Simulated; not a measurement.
Bulk crystal (LaAs) after relaxation:

```cif
data_structure
_symmetry_space_group_name_H-M 'Fm-3m'
_symmetry_Int_Tables_number 225
_cell_length_a 6.1941
_cell_length_b 6.1941
_cell_length_c 6.1941
_cell_angle_alpha 90.000
_cell_angle_beta 90.000
_cell_angle_gamma 90.000
_cell_volume 237.65
loop_
_atom_site_label
_atom_site_type_symbol
_atom_site_symmetry_multiplicity
_atom_site_Wyckoff_symbol
_atom_site_fract_x
_atom_site_fract_y
_atom_site_fract_z
_atom_site_occupancy
La1 La 4 b 0.50000 0.00000 0.00000 1
As1 As 4 a 0.00000 0.00000 0.00000 1
```

Miller indices refer to the conventional cell of Fm-3m (No. 225), a = 6.194 Å, b = 6.194 Å, c = 6.194 Å, α = 90.00°, β = 90.00°, γ = 90.00°.

The (100) slab of 4 planes, 9.3 Å thick with 15 Å of vacuum as cut; outer planes LaAs (top) and LaAs (bottom).

Level of theory: DFT PBE, scalar-relativistic, plane waves, PAW. Plane waves to 420 eV, a k mesh through Γ of 8×8×1 on the computed 8-atom cell and Gaussian smearing (0.10 eV); no spin polarisation. A dipole correction removes the field between periodic images along c.

With the atoms at the bulk's places:

| Quantity | Value |
| --- | --- |
| Surface energy (mean of both faces) | 0.57 J/m² |
| Work function | 3.53 eV |

Q: What changes when all atoms relax?

A: The energy falls by 0.015 J/m² a face, and the largest move is 0.09 Å.

```
Surface energy (mean of both faces) : 0.56 J/m²
Work function                       : 3.69 eV
```

| plane (bottom to top) | atoms | spacing to next, bulk (Å) | relaxed (Å) | change (%) | rumpling (Å) |
| --- | --- | --- | --- | --- | --- |
| 1 | LaAs | 3.097 | 3.040 | -1.9 | 0.064 |
| 2 | LaAs | 3.097 | 3.098 | 0.0 | 0.003 |
| 3 | LaAs | 3.097 | 3.040 | -1.9 | 0.003 |
| 4 | LaAs |  |  |  | 0.064 |

Slabs this thin can still miss converged surface energies by a few hundredths of a J/m² and work functions by about a tenth of an eV.

Spin-orbit coupling is left out, which matters for the bands of heavy elements. The rocksalt structure is a prototype's; whether LaAs takes it wasn't checked.

γ = (E_slab − N·E_bulk)/2A = 1.337 eV / (2 × 19.18 Å²) = 34.8 meV/Å² = 0.56 J/m², with N = 8 atoms. The cut crosses 2 bonds a cell (neighbours within 10 % of the shortest distances), so each costs 0.67 eV on this count. The top plane, flat in the bulk, buckles with As 0.06 Å above La: the anion outward, the common sense of rumpling on ionic faces.

The (100) face of LaAs costs little to create and barely reconstructs its energy on relaxing, as expected for a nonpolar rocksalt cleavage plane: each layer holds equal numbers of cations and anions, and each surface atom loses only one of its six nearest neighbours. The outer spacings contract by 1.9 % while the central one stays at its bulk value. Together with the rumpling, this means that both species move inward, La further than As, so the anion stands proud only relative to the cation. The undercoordinated La is drawn towards the As beneath it, whereas the larger, more polarisable As can adjust its electron cloud instead.

The rise in work function from 3.53 to 3.69 eV fits this picture, since negative charge displaced outward relative to positive charge strengthens the surface dipole; electronic redistribution probably offsets part of the effect. The 0.67 eV per cut bond is an averaged cleavage cost, not the strength of an isolated La–As bond, because long-range electrostatics and relaxation also enter it.

Wall-clock times, where recorded: PBE cell relaxation (2 atoms), 11 s; PBE single point (2 runs, 2 to 8 atoms), 4.7 to 33 s each; PBE relaxation (8 atoms), 2.5 min. They ran on 2 threads of Arm Neoverse V1. Launch command: `dft run input.yaml --threads 2 --pin off --max-ram 5632MiB --backend cpu --events-out ev --progress --plain --runs-dir out`. Each time covers all that its run computed. The hosts were shared with other jobs. The program was a development build.
